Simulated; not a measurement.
**Structure optimisation: caesium, A15**

All numbers below come from DFT, BLYP, plane waves (420 eV) with PAW, scalar-relativistic. (PAW data from PBE, frozen cores regenerated.)

k-point mesh 3×3×3, Fermi-Dirac smearing 0.1 eV, no spin polarisation. Cell and atoms relax.

Starting structure:

```xyz
8
Lattice="9.5958 0.0000 0.0000 0.0000 9.5958 0.0000 0.0000 0.0000 9.5958" Properties=species:S:1:pos:R:3 pbc="T T T"
Cs    0.0000    0.0000    0.0000
Cs    4.7979    4.7979    4.7979
Cs    2.3990    0.0000    4.7979
Cs    7.1969    0.0000    4.7979
Cs    4.7979    2.3990    0.0000
Cs    4.7979    7.1969    0.0000
Cs    0.0000    4.7979    2.3990
Cs    0.0000    4.7979    7.1969
```

Task: The pressure at the start is 0.3 GPa. By how much does the volume change?

Result: From 110.45 to 126.74 Å³ per atom, 14.7 %. The final cell has a = 10.046 Å.

Task: How much energy does the relaxation gain?

Result: 12.8 meV per atom.

Path of the relaxation (the plane waves are chosen anew near the end, which can shift the energy a little):

```
step  E − E(final) (meV/atom)  V (Å³/atom)  P (GPa)  max force (eV/Å)
   0                    12.85      110.448     0.27             0.000
   1                    10.73      111.750     0.25             0.000
   2                     0.32      124.507     0.03             0.000
   3                     0.06      126.735     0.01             0.000
   4                     0.00      126.735     0.01             0.000
```

Cost: the BLYP relaxation behind this (8 atoms in its input) needed 28 s of wall time on 4 threads of Arm Neoverse V1, with a peak memory of 1.5 GiB. Launch command: `dft run input.yaml --threads 4 --pin off --max-ram 8192MiB --backend cpu --events-out ev --progress --plain --runs-dir out`. The host was shared with other jobs. The program was a development build.
